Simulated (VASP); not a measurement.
Input of a VASP 6.6.1 run:

File INCAR:

```
PREC = Accurate
ENCUT = 600
EDIFF = 1E-6
ISMEAR = 0
SIGMA = 0.01
LREAL = F
LASPH = T
NELM = 100
ALGO = Fast
ISIF = 3
LWAVE = F
LCHARG = F
GGA = PE
IBRION = 2
NSW = 80
EDIFFG = -0.001
```

The input KPOINTS:

```
regular mesh
0
Gamma
  6 6 4
```

The input POSCAR:

```
RbCl
1.0
    4.6122660552      0.0000000000      0.0000000000
   -2.3061330276      3.9943395728      0.0000000000
    0.0000000000      0.0000000000      8.1322048555
Rb Cl
2 2
Direct
    0.3333333333      0.6666666667      0.7500000000
    0.6666666667      0.3333333333      0.2500000000
    0.0000000000      0.0000000000      0.0000000000
    0.0000000000      0.0000000000      0.5000000000
```

Potentials or basis: VASP PAW PBE potentials, release 64 (Rb_sv, Cl).

Command:

```console
$ cat potpaw_PBE.64/Rb_sv/POTCAR potpaw_PBE.64/Cl/POTCAR > POTCAR
$ mpirun -np 1 vasp_std > vasp.out
```

Problem. What does it give for the relaxed cell?

Solution. a = 4.617 Å, b = 4.617 Å, c = 8.134 Å, α = 90.00°, β = 90.00°, γ = 120.00°.

Problem. What does it give for the relaxed volume?

Solution. 37.54 Å³/atom.

Problem. Estimate the band gap on the k mesh.

Solution. 4.48 eV, direct.

Problem. What does it give for the space group after relaxing (to 0.05 Å)?

Solution. P6_3/mmc (No. 194).

Final structure:
```cif
data_structure
_symmetry_space_group_name_H-M 'P 1'
_symmetry_Int_Tables_number 1
_cell_length_a 4.6172
_cell_length_b 4.6172
_cell_length_c 8.1341
_cell_angle_alpha 90.000
_cell_angle_beta 90.000
_cell_angle_gamma 120.000
_cell_volume 150.18
loop_
_atom_site_label
_atom_site_type_symbol
_atom_site_fract_x
_atom_site_fract_y
_atom_site_fract_z
_atom_site_occupancy
Rb1 Rb 0.33333 0.66667 0.75000 1
Rb2 Rb 0.66667 0.33333 0.25000 1
Cl1 Cl 0.00000 0.00000 0.00000 1
Cl2 Cl 0.00000 0.00000 0.50000 1
```

A k mesh can miss the band edges.

Timing: the PBE cell relaxation behind this (4 atoms in its input) took 3.6 min of wall time on one MPI rank of Intel Xeon Platinum 8488C (Sapphire Rapids). The host was shared with other jobs, which can slow a run.
